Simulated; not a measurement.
HfOSe (Janus 1T monolayer), relaxed with r2SCAN: 4 runs in a PAW code, each a construction of maximally localised Wannier functions. The sheet's in-plane cell has a = 3.454 Å, b = 3.454 Å (γ = 120.0°), and its outermost atoms lie 2.52 Å apart along the normal. Around Hf lie 3 O at 2.15 Å and 3 Se at 2.64 Å; around O lie 3 Hf at 2.15 Å; around Se lie 3 Hf at 2.64 Å. Values at 0 K without nuclear motion; no magnetic order is allowed, and the phase may be a hypothetical one.

```
CELL_PARAMETERS angstrom
3.45389 0.00000 0.00000
-1.72695 2.99116 0.00000
0.00000 0.00000 30.04169
ATOMIC_POSITIONS crystal
Hf 0.00000 0.00000 0.30987
O 0.33333 0.66667 0.33644
Se 0.66667 0.33333 0.25243
```
The sheet repeats along a and b alone.

Windows count from the top of the filled bands; a dash means that no such window was set (without an outer window there is no disentanglement). Rows marked drawn have settings drawn at random (some not listed).

```json
{"functional": "PBE", "SCF mesh": "6×6×1", "trial orbitals": "O p, Se p", "functions": "6", "mesh": "6×6×1", "window (eV)": "–", "frozen (eV)": "–", "settings": "chosen", "Ω total (Å²)": "11.72", "Ω invariant (Å²)": "11.37", "largest spread (Å²)": "2.74", "least projectability": "0.74", "interpolation miss of the model's filled bands (eV, to the nearest computed level)": "0.077"}
{"functional": "PBE+SOC", "SCF mesh": "6×6×1", "trial orbitals": "O s, O p, Se s, Se p", "functions": "16", "mesh": "6×6×1", "window (eV)": "–", "frozen (eV)": "–", "settings": "chosen", "Ω total (Å²)": "25.52", "Ω invariant (Å²)": "22.88", "largest spread (Å²)": "2.23", "least projectability": "0.58", "interpolation miss of the model's filled bands (eV, to the nearest computed level)": "–"}
{"functional": "PBE", "SCF mesh": "6×6×1", "trial orbitals": "O s, O p, Se s, Se p", "functions": "8", "mesh": "6×6×1", "window (eV)": "-28.9 to +3.3", "frozen (eV)": "–", "settings": "drawn", "Ω total (Å²)": "9.88", "Ω invariant (Å²)": "8.67", "largest spread (Å²)": "1.72", "least projectability": "0.79", "interpolation miss of the model's filled bands (eV, to the nearest computed level)": "0.572"}
```

Task: Estimate from these rows what the further settings give.

| functional | SCF mesh | trial orbitals | functions | mesh | window (eV) | frozen (eV) | settings |
| --- | --- | --- | --- | --- | --- | --- | --- |
| PBE+SOC | 6×6×1 | O p, Se p | 12 | 6×6×1 | – | – | chosen |

Result:
```csv
functional,SCF mesh,trial orbitals,functions,mesh,window (eV),frozen (eV),settings,Ω total (Å²),Ω invariant (Å²),largest spread (Å²),least projectability,"interpolation miss of the model's filled bands (eV, to the nearest computed level)"
PBE+SOC,6×6×1,"O p, Se p",12,6×6×1,–,–,chosen,23.44,22.75,2.75,0.73,–
```

Only the levels marked +SOC include spin-orbit coupling.

Cost: 4 timed runs behind this (inputs of 3 atoms) took 13 to 20 s of wall time each, on one NVIDIA H100 GPU, with 2 threads of AMD EPYC 7R13 (Zen 3). The hosts were shared, and the program was a development build.
